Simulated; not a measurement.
# Nb3Sn2S2: rattling a relaxed structure

The structure comes from a generated guess, relaxed at this level; another structure or a mixture of phases may lie lower.

Method: DFT PBE, scalar-relativistic, plane waves, PAW. Cutoff 420 eV; k points 10×10×10 on the computed 7-atom cell (Γ-centred); Gaussian smearing, width 0.10 eV; no spin polarisation.

The cell below (7 atoms, space group Cmmm (No. 65)) is relaxed within its symmetry.

```yaml
crystal:
  lattice:
    - [1.68284, -13.11524, 0.00000]
    - [1.68284, 13.11524, 0.00000]
    - [0.00000, 0.00000, 3.31489]
  atoms:
    - { symbol: Nb, position: [0.43591, 0.56409, 0.50000] }
    - { symbol: Nb, position: [0.56409, 0.43591, 0.50000] }
    - { symbol: Nb, position: [0.00000, 0.00000, 0.00000] }
    - { symbol: Sn, position: [0.30004, 0.69996, 0.50000] }
    - { symbol: Sn, position: [0.69996, 0.30004, 0.50000] }
    - { symbol: S, position: [0.90035, 0.09965, 0.00000] }
    - { symbol: S, position: [0.09965, 0.90035, 0.00000] }
```

For the test it was strained at random (σ = 1.5 % a component), the atoms were moved at random (σ = 0.05 Å), and all was relaxed again on a coarse 6×6×6 mesh (in the run’s order of axes) with 0.20 eV smearing, with no symmetry imposed.

An odd number of electrons in the primitive cell allows no gap without spin; a larger cell or a magnetic state could open one.

**Question.** What happens?

**Answer.** It returns, within 2 meV/atom of the unmoved cell on that mesh and with the same symmetry when read at 0.1 Å. So it is stable against the distortions that fit this cell and that this random move excites. Modes that don't fit the cell aren't tested.

Wall time of the runs with 7 atoms in the input, where recorded: PBE single point, 23 s; PBE cell relaxation (2 runs), 8.7 to 10 min each. They ran on one thread of AMD EPYC 7R43 (Zen 3). Launch command: `dft run input.yaml --threads 1 --pin off --max-ram 2560MiB --backend cpu --events-out ev --progress --plain --runs-dir out`. The times give a sense of scale, and aren't a controlled comparison. The hosts were shared, so the times are rough. The program was a development build.
